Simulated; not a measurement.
## LDA, PBE, PBEsol and r²SCAN on GdBi

```yaml
crystal:
  lattice:
    - [0.00000, 3.20359, 3.20359]
    - [3.20359, 0.00000, 3.20359]
    - [3.20359, 3.20359, 0.00000]
  atoms:
    - { symbol: Gd, position: [0.00000, 0.00000, 0.00000] }
    - { symbol: Bi, position: [0.50000, 0.50000, 0.50000] }
```

Atom numbers follow the list: Gd1, Bi2.

The structure comes from a relaxation in the same program, started in the rocksalt type, and has space group Fm-3m. Whether it is a known phase or the ground state wasn't checked.

Semilocal functionals without a Hubbard term describe localised f shells poorly; where the shell is localised, the real material differs.

The magnetic state is the one reached from the start moments; no search over orders was made, so it needn't be the ground state.

No spin–orbit coupling, which matters for the heavy atoms here.

One fixed cell is solved with several functionals by frozen-core PAW, scalar-relativistically. A positive pressure means that the functional wants a larger cell.

The PAW files were made with PBE; their cores are remade for each functional.

The runs use a Γ-centred 11×11×11 k mesh, Fermi–Dirac smearing of 0.05 eV, cutoff 420 eV, spin-polarised from start moments Gd1 7 μB.

Cutoffs: PBE 420 eV, LDA 420 eV, PBEsol 420 eV, r²SCAN 500 eV.

```csv
setting,P (GPa),spin moment on Gd1 (μB),"lowest spin-up level at Γ above −25 eV, from the valence-band top or, without a gap, the Fermi level (eV)"
PBE,-0.01,6.95,-22.81
LDA,-4.16,6.92,-22.62
PBEsol,-2.57,6.94,-22.74
r²SCAN,-0.68,7.05,-24.25
```

Timing: 4 timed runs behind this (inputs of 2 atoms) needed 11 to 25 s of wall time each, on one thread of Intel Xeon Platinum 8488C (Sapphire Rapids), where recorded. Launch command: `dft run input.yaml --threads 1 --pin off --max-ram 3072MiB --backend cpu --events-out ev --progress --plain --runs-dir out`. Some hosts were shared, and the program was a development build.
